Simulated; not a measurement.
This is a single-point calculation with a plane-wave code on BAs as a honeycomb monolayer; the level of theory is LC-ωPBE. The geometry is the r2SCAN minimum.

Input (YAML):
```yaml
crystal:
  lattice:
    - [3.3657076161, 0.0, 0.0]
    - [-1.6828538081, 2.9147882972, 0.0]
    - [0.0, 0.0, 24.6]
  atoms:
    - { symbol: B, position: [0.3333333333, 0.6666666667, 0.3333308582] }
    - { symbol: As, position: [0.6666666667, 0.3333333333, 0.3333358084] }
  periodic: [true, true, false]
kpoints:
  mp_grid: { grid: [6, 6, 1] }
hamiltonian:
  xc: lc_wpbe
scf:
  occupations: { method: fixed }
  n_extra_bands: 4
output:
  forces: true
  stress: true
  eigenvalues: true
```

Wall time 19 s on 1 × NVIDIA H100 80GB HBM3 with 2 threads of AMD EPYC 7R13 Processor (Zen 3), with other jobs on the host, load about 1.8 per core; peak host memory 2.9 GiB.

The output, standing remarks left out:
```
Warning: the atoms were moved onto the symmetric positions of the space group found under crystal.symmetry.tolerance 1.0e-5 (fractional […]
Pseudopotential: B, paw, valence charge 3, recommended cutoff 420 eV (normal)
Pseudopotential: As, paw, valence charge 15, recommended cutoff 420 eV (normal)
Functional definition: LC-wPBE
Crystal: 2 atoms, lattice volume = 241.334 Å³
Basis set: ecut = 420 eV, 4751 PW (Γ)
Bands: 13, of which v1, the nominal top of the filled ones, is band 9 counted from 1 (8 counted from 0)
Symmetry: 12 space group operations
Space group: P-6m2 (ITA 187)
k-points: 7 of 36 (time reversal used)
Exchange kernel: α = 0.0000 at short range, 1.0000 at long range (ω = 0.7559 Å⁻¹), several ranges, Wigner–Seitz truncation, v(0) = 14361.0634 eV·Å³, q-mesh 6×6×1
preconditioner: auto → none  [insulator: Δε(μ)=4.185 eV  ℏωp=5.9 eV]
hybrid outer 1: dexx = +1.192e-1 eV, tail = 8.90e-4 eV
hybrid outer 2: dexx = +1.291e-4 eV, tail = 4.45e-6 eV, Δε = 1.80e-2 eV
hybrid outer 3: dexx = +1.192e-7 eV, tail = 3.80e-8 eV, Δε = 5.30e-4 eV, ΔF = 1.48e-16 eV/Å
hybrid SCF converged: 3 outer / 14 inner (+3 warm-up)
Free energy (F): -5012.330407 eV
Fermi energy:    -7.280960 eV
--- 2D stress c σ (N/m, compression-positive) ---
       -1.575288       0.000000       0.000000
        0.000000      -1.575288       0.000000
        0.000000       0.000000       0.000000
  P = ½ c Tr σ = -1.5753 N/m
--- Band table (eV; the first three rows and the last of 7) ---
  k-point 0: bands = […, -46.1175, -46.1175, -25.0785, -13.3301, -9.8142, -9.8142, 0.1670, 0.3397, 0.8894, 1.3423]
  k-point 1: bands = […, -46.1194, -46.1180, -24.6015, -12.6659, -12.2107, -10.6668, 0.6601, 0.8309, 1.3812, 1.8197]
  k-point 2: bands = […, -46.1229, -46.1190, -23.2416, -16.1095, -11.9264, -10.7507, 0.8000, 1.1773, 2.1408, 2.3102]
  k-point 6: bands = […, -46.1236, -46.1216, -21.2230, -17.9753, -15.4776, -7.2810, -2.3725, 4.0193, 5.1847, 5.9975]
```

The rows of the band table are 0: (0, 0, 0) = Γ, 1: (0, 1/6, 0), 2: (0, 1/3, 0), 6: (1/3, 1/3, 0) = K.

LC-ωPBE gives a direct gap of 4.91 eV at K. Edges are sought over the mesh and the listed points. At this geometry LC-ωPBE finds -1.6 N/m, compression counted positive: its own equilibrium area is smaller. (The program warns that its thresholds are loose for a hybrid's stress.)

(Calculated; spin-unpolarised; the phase may be known or hypothetical.)

The runs are scalar-relativistic, without spin-orbit coupling.

The meshes of the hybrids are coarse, so their gaps aren't converged to the digits shown.
